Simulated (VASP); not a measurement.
The system is Sc3TlHg.

```
Sc Tl Hg
1.0
     4.58265    0.00000    0.00000
     0.00000    4.58265    0.00000
     0.00000    0.00000    4.58265
Sc Tl Hg
3 1 1
Direct
  0.00000 0.50000 0.00000
  0.00000 0.00000 0.50000
  0.50000 0.00000 0.00000
  0.00000 0.00000 0.00000
  0.50000 0.50000 0.50000
```

The cell was built by a generator and needn't be a form met in nature.

The cell isn't the ideal one: species swapped into the RbAgF3 type (Pm-3m, No. 221).

* Program: VASP 6.6.1
* Task: relaxation of cell and atoms
* Functional: PBE
* Potentials or basis: VASP PAW PBE potentials, release 64 (Sc_sv, Tl_d, Hg)
* Cutoff: 600 eV
* k mesh: 4 × 4 × 4
* Occupations: gaussian, width 0.1 eV
* Spin: no spin polarisation

At the start: pressure 55.3 GPa; volume 19.25 Å³/atom.

Task: How do energy, volume and symmetry change on relaxing?

Result: Over 3 steps the energy falls by 1340.5 meV/atom and the volume is 31.06 Å³/atom (+61.4 %); space group Pm-3m (No. 221, to 0.05 Å).

Step by step:
| step | energy change (eV) | largest force (eV/Å) | pressure (GPa) | volume (Å³) |
| --- | --- | --- | --- | --- |
| 1 | 0.0000 | 0.0000 | 55.31 | 96.24 |
| 2 | -4.7701 | 0.0000 | -7.25 | 221.62 |
| 3 | -6.7024 | 0.0000 | -0.09 | 155.29 |

Final structure:
```
Sc Tl Hg
1.0
     5.37504    0.00000    0.00000
     0.00000    5.37504    0.00000
     0.00000    0.00000    5.37504
Sc Tl Hg
3 1 1
Direct
  0.00000 0.50000 0.00000
  0.00000 0.00000 0.50000
  0.50000 0.00000 0.00000
  0.00000 0.00000 0.00000
  0.50000 0.50000 0.50000
```

Caveat: the volume moved by over 15 % at a fixed basis, so the end points are rough.

The PBE cell relaxation behind this (5 atoms in its input) took 2.5 min (wall time) on one MPI rank of Intel Xeon 6975P-C (Granite Rapids). Command: `mpirun -np 1 vasp_std > vasp.out`. The host was shared, so the time is rough.
